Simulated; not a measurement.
The cell below belongs to a search over invented structures; it isn't taken from experiment.

Input and command of a plane-wave DFT calculation:

```yaml
crystal:
  lattice:
    - [5.9576089, 0.0, 0.0]
    - [0.0, 6.08431582, 0.0]
    - [0.0, 0.0, 7.97838715]
  atoms:
    - { symbol: Pd, position: [0.5, 0.5, 0.0] }
    - { symbol: Pt, position: [0.0, 0.0, 0.0] }
    - { symbol: Pt, position: [0.5, 0.0, 0.5] }
    - { symbol: Pt, position: [0.0, 0.5, 0.5] }
    - { symbol: Se, position: [0.11125, 0.11799, 0.40573001] }
    - { symbol: Se, position: [0.38875, 0.88201, 0.90573001] }
    - { symbol: Se, position: [0.61125, 0.38201, 0.59426999] }
    - { symbol: Se, position: [0.88875, 0.61799, 0.09426999] }
    - { symbol: Se, position: [0.88875, 0.88201, 0.59426999] }
    - { symbol: Se, position: [0.61125, 0.11799, 0.09426999] }
    - { symbol: Se, position: [0.38875, 0.61799, 0.40573001] }
    - { symbol: Se, position: [0.11125, 0.38201, 0.90573001] }
basis:
  ecutwfc: 420
kpoints:
  mp_grid: { grid: [4, 4, 2] }
hamiltonian:
  xc: pbe
scf:
  occupations: { method: gaussian, width: 0.1 }
  lower_state_search: "off"
output:
  forces: true
  stress: true
  eigenvalues: true
relax:
  adjacent_minimum: "off"
  f_tol: 0.04
  max_steps: 70
  cell: { stress_tol: 0.4 }
```

```bash
dft run input.yaml --threads 4 --pin off --max-ram 8192MiB --backend cpu --events-out ev --progress --plain --runs-dir out
```

Processor: Intel(R) Xeon(R) Processor @ 2.70GHz, 4 threads, on a host shared with other jobs.

Problem. Estimate time, memory and problem size.

Solution. About 91 s, peak memory 1.4 GiB. It solves 120 bands at 20 k points (after reduction by symmetry) with about 5957 plane waves (on the last cell), in 48 SCF iterations over 6 ionic steps.
